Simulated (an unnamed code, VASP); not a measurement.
One calculation of P, two programs

The input INCAR:

```
ALGO     = Normal         # electronic algorithm
EDIFF    = 1E-6           # SCF threshold, eV
EDIFFG   = -0.04          # ionic threshold
ENCUT    = 600            # plane-wave cutoff, eV
GGA      = PE             # functional
IBRION   = 2              # ionic algorithm
ISIF     = 3              # what is computed and relaxed
ISMEAR   = 0              # smearing method
LASPH    = True           # aspherical terms in the spheres
LCHARG   = False          # write CHGCAR
LREAL    = False          # projectors in reciprocal space
LWAVE    = False          # write WAVECAR
NELM     = 100            # most SCF steps
NSW      = 90             # ionic steps
PREC     = Accurate       # precision mode
SIGMA    = 0.1            # smearing width, eV
```

File KPOINTS:

```
k-points
0
Gamma
  6 6 6
```

POSCAR

```
P
1.0
   -2.6103942700      2.6103942700      2.3457980500
    2.6103942700     -2.6103942700      2.3457980500
    2.6103942700      2.6103942700     -2.3457980500
P
3
Direct
    0.5000000000      0.0000000000      0.5000000000
    0.0000000000      0.5000000000      0.5000000000
    0.5000000000      0.5000000000      0.0000000000
```

Input for the unnamed code:

```yaml
crystal:
  lattice:
    - [-2.61039427, 2.61039427, 2.34579805]
    - [2.61039427, -2.61039427, 2.34579805]
    - [2.61039427, 2.61039427, -2.34579805]
  atoms:
    - { symbol: P, position: [0.5, 0.0, 0.5] }
    - { symbol: P, position: [0.0, 0.5, 0.5] }
    - { symbol: P, position: [0.5, 0.5, 0.0] }
basis:
  ecutwfc: 420
kpoints:
  mp_grid: { grid: [6, 6, 6] }
hamiltonian:
  xc: pbe
scf:
  occupations: { method: gaussian, width: 0.1 }
  lower_state_search: "off"
output:
  forces: true
  stress: true
  eigenvalues: true
relax:
  adjacent_minimum: "off"
  f_tol: 0.04
  max_steps: 70
  cell: { stress_tol: 0.4 }
```

Alike in both runs: task relaxation of cell and atoms; functional PBE; k mesh 6 × 6 × 6; occupations gaussian, width 0.1 eV; no spin polarisation.

|  | VASP | unnamed code |
| --- | --- | --- |
| version | VASP 6.6.1 | unnamed code |
| potentials or method | VASP PAW PBE potentials, release 64 (P) | scalar-relativistic, plane waves, PAW |
| plane-wave cutoff (eV) | 600 | 420 |
| valence electrons in the cell | 15 | 15 |

VASP gave:

```
gap on the k mesh at the Fermi level, each at its own relaxed structure (eV) : none
relaxed volume (Å³/atom)                                                     : 17.01
relaxed cell length with the largest relative difference (Å)                 : 4.047
energy change over the relaxation (meV/atom)                                 : -211
```

Task: Estimate the unnamed code's values.

Result: gap on the k mesh at the Fermi level, each at its own relaxed structure (eV): none; relaxed volume (Å³/atom): 17.06; relaxed cell length with the largest relative difference (Å): 4.051; energy change over the relaxation (meV/atom): -208.

A gap of «none» marks a metal or a gap that the smearing closes.

Caveats: the volume moved by over 15 % (VASP).

Run times:

- unnamed code: 18 s of wall time on 1 thread of an Arm Neoverse N1, started by `dft run input.yaml --threads 1 --pin off --max-ram 2560MiB --backend cpu --events-out ev --progress --plain --runs-dir out`.

Each run was timed once on a shared host, so it is rough. The unnamed code's time covers its whole relaxation, of 6 steps. The unnamed code was a development build. These times show the scale of the cost.
